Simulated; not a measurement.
This trial cell of ScAl₃N₄ was written down by chemical analogy (P6_3mc, No. 186). Its size is a guess.

```
Sc Al N
1.0
     6.45000    0.00000    0.00000
    -3.22500    5.58586    0.00000
     0.00000    0.00000    5.10000
Sc Al N
2 6 8
Direct
  0.66667 0.33333 0.00000
  0.33333 0.66667 0.50000
  0.83330 0.66660 0.50000
  0.83330 0.16670 0.50000
  0.33340 0.16670 0.50000
  0.66660 0.83330 0.00000
  0.16670 0.83330 0.00000
  0.16670 0.33340 0.00000
  0.83330 0.66660 0.88000
  0.83330 0.16670 0.88000
  0.66667 0.33333 0.38000
  0.33340 0.16670 0.88000
  0.66660 0.83330 0.38000
  0.16670 0.83330 0.38000
  0.33333 0.66667 0.88000
  0.16670 0.33340 0.38000
```

Theory: DFT PBE, scalar-relativistic, plane waves, PAW. Cutoff 420 eV, Gaussian smearing, Γ-centred meshes. Cell and atoms relax first on a coarse mesh, the cell is then made exact in the group found at 0.06 to 0.08 Å, and last on a converged mesh; the steps can't lower the symmetry of their start. No spin polarisation.

A guess keeps its type if space group and coordination stay and the shape of the cell changes little (axis ratios within about 15 %, angles within 6°); the volume may change.

Problem. Does this structure survive the relaxation?

Solution. It keeps its type. The symmetry stays P6_3mc (No. 186). The volume per atom stays near 11.5 Å³. The shortest distance goes from 1.94 Å (Al–N and Sc–N) to 1.90 Å (Al–N). The ratio c/a of the conventional cell changes by a factor of 0.99. Counting neighbours within 15 % of an atom's shortest distance, the start has Al 4, N 4, Sc 4 and the end Al 4, N 4, Sc 4.

The zero of energy is the elements' standard structures at the same level (N₂ as a molecule); no fitted shifts are applied.

Problem. At what energy does it end?

Solution. −1.387 eV/atom.

The last run used a 6×6×6 mesh for its 16-atom cell and Gaussian smearing of 0.02 eV. A later test with randomly moved atoms came back to the same energy, though modes that don't fit the test's cell weren't probed. Another cell of the same search, in Pmn2_1, lies 13 meV/atom lower, so this cell isn't the stable form at this level.

Cost: 3 of the runs behind this (PBE cell relaxation; inputs of 16 atoms) took 13 to 71 s of wall time each, on one thread of Intel Xeon 6975P-C (Granite Rapids). Launch command: `dft run input.yaml --threads 1 --pin off --max-ram 2560MiB --backend cpu --events-out ev --progress --plain --runs-dir out`. The hosts were shared with other jobs. The program was a development build.
